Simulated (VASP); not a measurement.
# VASP 6.6.1 run: CsCl

INCAR

```
SIGMA = 0.02
ISYM = 0
LCHARG = .FALSE.
IBRION = -1
PREC = Accurate
ISMEAR = -1
GGA = PE
LASPH = .TRUE.
NSW = 0
ENCUT = 520
EDIFF = 1E-7
ISIF = 2
LREAL = .FALSE.
NBANDS = 15
NELM = 52
LWAVE = .FALSE.
```

KPOINTS

```
KPOINTS created by Atomic Simulation Environment
0
Gamma
4 4 4
0 0 0
```

POSCAR

```
Cs Cl
 1.0000000000000000
     0.0000000000000000    3.4553590948999999    3.5157281155000000
     3.4553590948999999    0.0000000000000000    3.5157281155000000
     3.4553590948999999    3.4553590948999999    0.0000000000000000
 Cs  Cl
   1   1
Cartesian
  0.0000000000000000  0.0000000000000000  0.0000000000000000
  3.4553590948999995  3.4553590948999995  3.5157281154999995
```

The recommended PBE PAW datasets give the neutral cell 16 valence electrons.

Command

```
mpirun -np 1 vasp_std
```

Question: Predict the outcome of this run.

Answer: It converged. Results: gap between bands v and c on the k mesh 4.96 eV; least direct gap on the k mesh 4.99 eV; pressure 0.8 GPa. Band v is the last that the valence electrons fill when counted band by band, and c is the next.

OSZICAR

```
N       E                     dE             d eps       ncg     rms          rms(c)
DAV:   1     0.931141786540E+02    0.93114E+02   -0.64766E+03  1080   0.896E+02
DAV:   2     0.110019559626E+01   -0.92014E+02   -0.83259E+02  1628   0.157E+02
DAV:   3    -0.697337892470E+01   -0.80736E+01   -0.80293E+01  1409   0.506E+01
DAV:   4    -0.705976747128E+01   -0.86389E-01   -0.86368E-01  1346   0.640E+00
DAV:   5    -0.706090142160E+01   -0.11340E-02   -0.11339E-02  1451   0.751E-01    0.249E+00
DAV:   6    -0.663618850920E+01    0.42471E+00   -0.58901E-01  1311   0.391E+00    0.179E+00
DAV:   7    -0.660597011462E+01    0.30218E-01   -0.17795E-01  1325   0.204E+00    0.117E+00
DAV:   8    -0.662153721365E+01   -0.15567E-01   -0.19059E-02  1150   0.886E-01    0.205E-01
DAV:   9    -0.662315890565E+01   -0.16217E-02   -0.40520E-03  1304   0.323E-01    0.128E-01
DAV:  10    -0.662406065564E+01   -0.90175E-03   -0.76352E-04  1178   0.178E-01    0.289E-02
DAV:  11    -0.662409878300E+01   -0.38127E-04   -0.57276E-05  1423   0.479E-02    0.913E-03
DAV:  12    -0.662410803875E+01   -0.92558E-05   -0.14598E-05  1220   0.257E-02    0.231E-03
DAV:  13    -0.662410822703E+01   -0.18828E-06   -0.24844E-07  1366   0.320E-03    0.174E-03
DAV:  14    -0.662410833375E+01   -0.10672E-06   -0.21869E-07  1226   0.290E-03    0.224E-04
DAV:  15    -0.662410830034E+01    0.33415E-07   -0.77446E-09   785   0.654E-04
   1 F= -.66241083E+01 E0= -.66241083E+01  d E =-.256751E-11
```

Standard output (part)

```
POSCAR found type information on POSCAR CsCl
 POSCAR found :  2 types and       2 ions
 LDA part: xc-table for (Slater+PW92), standard interpolation
 POSCAR, INCAR and KPOINTS ok, starting setup
 WAVECAR not read
 entering main loop
```

On sound settings PBE gives a gap of 4.96 eV on its mesh and a pressure of 0.8 GPa for the intended cell.

The VASP run behind this (2 atoms in its input) needed 56 s on one MPI rank of Intel Xeon Platinum 8488C. The host was shared, so the time is rough.
